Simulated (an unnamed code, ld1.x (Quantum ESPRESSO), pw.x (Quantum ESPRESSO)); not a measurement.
## pw.x on fcc Ca: one setting changed

Potential: norm-conserving RRKJ (Kleinman–Bylander form), ld1.x (Quantum ESPRESSO) 7.5, PBE; core [Ar], reference 3d0 4s1 4p0; waves: 4p (bound, empty): rc 3.25 bohr; 3d (bound, empty): rc 2.70 bohr; 4s (bound): rc 3.10 bohr; local part: the s channel; core correction: Bessel-smoothed model core, default radius (core density twice the valence density).

The reference run (k-mesh 10³, cutoffs 50/200 Ry, Fermi–Dirac 0.01 Ry, mixing_beta 0.4, conv_thr 1e-9, no spin) gives 0.24 GPa at 42.272 Å³/atom, where all-electron LAPW gives -0.01 GPa. This run, with its own iteration cap, changes smearing to box, a wrong or extreme entry chosen on purpose.

```
&control
  calculation='scf', prefix='x', pseudo_dir='./', outdir='./tmp', tstress=.true., disk_io='none'
/
&system
  ibrav=0, nat=1, ntyp=1, ecutwfc=50, ecutrho=200, nbnd=8,
  occupations='smearing', smearing='box', degauss=0.01
/
&electrons
  conv_thr=1e-09, mixing_beta=0.4, electron_maxstep=70
/
ATOMIC_SPECIES
Ca 1.0 Ca.UPF
CELL_PARAMETERS angstrom
  0.00000000 2.76486714 2.76486714
  2.76486714 0.00000000 2.76486714
  2.76486714 2.76486714 0.00000000
ATOMIC_POSITIONS crystal
Ca 0.0000 0.0000 0.0000
K_POINTS automatic
10 10 10 0 0 0
```

```bash
pw.x < Ca.scf.in > Ca.scf.out
```

Task: How does the run end?

Result: It stops with "set_occupations: smearing box unknown".

```
Error in routine  set_occupations (1):
      smearing box unknown
```

Timing: one of the runs behind this needed 1.1 s of wall time on one thread of Arm Neoverse V1. The host was shared with other jobs.
